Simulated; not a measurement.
**B started on a Hf site and a Sr vacancy, 3.56 Å apart on the ideal sites in cubic perovskite SrHfO3, 39 atoms, charge 0**

All numbers come from an electronic-structure code (PAW, plane waves, no spin–orbit coupling) at the single k point (¼, ¼, ¼) without its symmetry partners. The atoms were relaxed with PBEsol in a fixed cell; other functionals are single points on those atoms unless said otherwise. The valence top and gap of the host come from its small cell on a dense mesh, with the band extrema sought between the mesh points, lined up by the mean potential, PBEsol gap 3.72 eV, HSE06 gap 5.38 eV, r²SCAN gap 4.39 eV.

Relaxed structure:

```
Sr B Hf O
1.0
     8.21113    0.00000    0.00000
     0.00000    8.21113    0.00000
     0.00000    0.00000    8.21113
Sr B Hf O
7 1 7 24
Direct
  0.98054 0.01324 0.47728
  0.00992 0.49678 0.04243
  0.02457 0.49694 0.51558
  0.51529 0.97772 0.97199
  0.49147 0.01270 0.49699
  0.50330 0.50466 0.00230
  0.51573 0.50618 0.52050
  0.31374 0.15210 0.18064
  0.24055 0.23878 0.77818
  0.24707 0.76964 0.25616
  0.24627 0.74562 0.75185
  0.73383 0.25325 0.24602
  0.75757 0.24877 0.74801
  0.74551 0.75494 0.24922
  0.76179 0.74916 0.74689
  0.25252 0.20101 0.03113
  0.32056 0.27518 0.54783
  0.23319 0.76637 0.00439
  0.28033 0.71435 0.49895
  0.74795 0.28598 0.99509
  0.70456 0.23181 0.49910
  0.76251 0.71722 0.99802
  0.71199 0.77159 0.49791
  0.96475 0.30925 0.28804
  0.00303 0.22520 0.70229
  0.99625 0.73019 0.28776
  0.00319 0.77053 0.69451
  0.47312 0.19497 0.21836
  0.49637 0.28068 0.77695
  0.49686 0.80536 0.22702
  0.49988 0.71211 0.77346
  0.23724 0.03193 0.27611
  0.29167 0.99195 0.74461
  0.27047 0.53758 0.18532
  0.20736 0.49350 0.79913
  0.76931 0.00661 0.24589
  0.71784 0.99935 0.75458
  0.68513 0.50504 0.26396
  0.77799 0.49818 0.70684
```

Chemical potentials μ are those of reference phases of the elements at zero temperature by the same functional (the usual solids, diamond for C, grey Sn, and the molecules H2, N2, O2, F2, Cl2, Br2 and S8).

```
functional  E(defect) − E(host) − Σ nμ + q·E_VBM (eV)  monopole (eV)  alignment (eV)  formation energy at E_F = VBM (eV)         moment (μB)             wall time, shared host
    PBEsol                                      14.35           0.00            0.00                               14.35  1.0 (absolute 3.2)  44 s on NVIDIA GB200 (relaxation)
```

Q: Estimate the formation energy and moment that HSE06 gives on these atoms.

A: 15.35 eV at E_F = VBM, moment 1.0 (absolute 3.6) μB. r²SCAN gives 15.51 eV.

HSE06 one-electron levels near the gap (the ten most localised at most), from the host's valence top:

```tsv
level (eV)	spin	filling	atoms sharing it	element of the atom with most weight
0.39	up	0.00	2.9	O
1.64	down	0.00	3.1	O
1.94	down	0.00	2.9	O
```

r²SCAN one-electron levels near the gap (the ten most localised at most), from the host's valence top:

```csv
level (eV),spin,filling,atoms sharing it,element of the atom with most weight
0.49,down,0.00,2.7,O
0.72,up,0.00,2.6,O
```

PBEsol tends to spread a hole over several anions where a hybrid would trap it on one, and single points on PBEsol atoms lack that distortion.

All elements are taken at their own reference at once; growth conditions shift these energies, within the limits that competing phases set.

The ideal cubic host may itself distort, and that gain is in these energies.

One k point and a cell of this size can leave errors of several tenths of an eV in such numbers.
